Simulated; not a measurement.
Method: DFT PBE, scalar-relativistic, plane waves, PAW, and for the lanthanide a 4f-in-core norm-conserving potential. All cells share a 630 eV cutoff and Γ-centred k meshes spaced at most about 0.3 Å⁻¹ (about 0.25 or finer for metals, 2π included). No spin polarisation.

All energies are static (0 K, no zero-point motion).

Task: Which of these relaxed structures of DyBe2F2 is the lowest in energy?
1. Space group P6/mmm (No. 191), hexagonal, a = 3.977 Å, c = 8.059 Å. Around Dy lie 6 F at 2.30 Å and 2 Be at 2.97 Å; Be is surrounded by 1 Be at 2.13 Å and 1 Dy at 2.97 Å; around F lie 3 F at 2.30 Å and 3 Dy at 2.30 Å.
2. Space group P-6m2 (No. 187), hexagonal, a = 4.896 Å, c = 6.675 Å. Dy has 2 F at 2.04 Å and 3 Be at 2.83 Å; around Be on its first site lie 3 Dy at 2.83 Å and 6 F at 3.49 Å; around Be on its second site lie 6 F at 3.11 Å (long against the sum of covalent radii); around F lie 1 Dy at 2.04 Å, 1 F at 2.59 Å, 3 Be at 3.11 Å and 3 Be at 3.49 Å.
3. Space group P4/mmm (No. 123), tetragonal, a = 3.903 Å, c = 4.307 Å. Dy has 8 F at 2.91 Å and 8 Be at 2.92 Å; Be is surrounded by 1 Be at 1.92 Å, 4 F at 2.29 Å, 1 Be at 2.39 Å and 4 Dy at 2.92 Å; around F lie 4 Be at 2.29 Å, 4 F at 2.76 Å and 4 Dy at 2.91 Å.

Result: 1. The next of these, cell 3, lies 182 meV/atom higher. Counting F atoms around Be and Dy (those within 1.25 times the shortest such distance or 1.15 times the sum of covalent radii, 1.27 where that leaves under three; the shortest distance is added where it exceeds 1.18 times the sum of covalent radii; a slash parts the counts of unlike sites): cell 1 has Dy 6, Be 6 from 3.8 Å; cell 3 has Dy 8, Be 4 from 2.3 Å; cell 2 has Dy 2, Be 6 from 3.1 Å/6 from 3.5 Å. All come from invented guesses. The lowest form computed isn't among them: it has space group Cmmm (No. 65), 23.5 Å³/atom and lies 175 meV/atom below the best shown.

No dispersion correction is applied, so the spacing and binding between layers, chains or molecules are poorly described (P-6m2), and this can change margins and order among such cells. In P6/mmm, P4/mmm, P-6m2 an odd number of valence electrons (the lanthanide is held trivalent, its 4f shell in the core) allows no gap without spin; another valence of the lanthanide, a larger cell or a magnetic state could open one. Be atoms have no neighbour within bonding distance in P-6m2, so such a cell has in effect fallen apart. Cells relaxed within their symmetry can be saddle points. Some candidate types were left out of the draw beforehand, so a known form may be missing.

The lanthanide is trivalent by construction, without f bands, f moments or other valences.
